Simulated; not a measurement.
# Deforming LuP

```
CELL_PARAMETERS angstrom
0.00000 2.76247 2.76247
2.76247 0.00000 2.76247
2.76247 2.76247 0.00000
ATOMIC_POSITIONS crystal
Lu 0.00000 0.00000 0.00000
P 0.50000 0.50000 0.50000
```

Atom numbers follow the list: Lu1, P2.

The structure comes from a relaxation in the same program, started in the rocksalt type, and has space group Fm-3m. Whether it is a known phase or the ground state wasn't checked.

No spin–orbit coupling, which matters for the heavy atoms here.

All numbers below come from DFT, PBE, all-electron LAPW, scalar-relativistic.

Numerical set-up: a Γ-centred 12×12×12 k mesh, Fermi–Dirac smearing of 0.05 eV, basis error target 0.25 meV/atom, no spin polarisation.

The unchanged cell is at 0.00 GPa, so energy changes include a term −P ΔV where the volume moves.

In a metal, stresses and small energies carry noise from the k mesh.

x, y and z are the Cartesian axes of the cell as listed; fractional coordinates follow a strain, and an engineering shear is twice the off-diagonal strain component.

**Question.** One change gave: energy change +12 meV/atom; stress change (xx, yy, zz, yz, xz, xy) -4.22, -4.22, -1.01, 0.00, 0.00, 0.00 GPa, compression positive. Which change was it?
A. x and y strained by +2 %, z held
B. z strained by -2 % at fixed volume
C. atom 2 (P) moved by (0.0354, 0.0354, 0.0000) Å

**Answer.** A. For z strained by -2 % at fixed volume: energy change +8 meV/atom; stress change (xx, yy, zz, yz, xz, xy) -1.80, -1.80, 4.21, 0.00, 0.00, 0.00 GPa, compression positive. For atom 2 (P) moved by (0.0354, 0.0354, 0.0000) Å: energy change +3 meV/atom; stress change (xx, yy, zz, yz, xz, xy) 0.15, 0.15, -0.01, 0.00, 0.00, -0.05 GPa, compression positive; change of the force on P2 (-0.197, -0.197, 0.000) eV/Å.

**Question.** What force constant does this one finite step give for P2 along its displacement (all its periodic images move with it)?

**Answer.** k = −ΔF·u/|u|² = 5.58 eV/Å², so the force pulls the atom back.

Cost: 4 timed runs behind this (inputs of 2 atoms) needed 17 s to 2.9 min of wall time each, on one thread of AMD EPYC 9R14 (Zen 4) or Arm Neoverse V1. Launch command: `dft run input.yaml --threads 1 --pin off --max-ram 2048MiB --backend cpu --events-out ev --progress --plain --runs-dir out`. The hosts were shared, so the times are rough. The program was a development build.
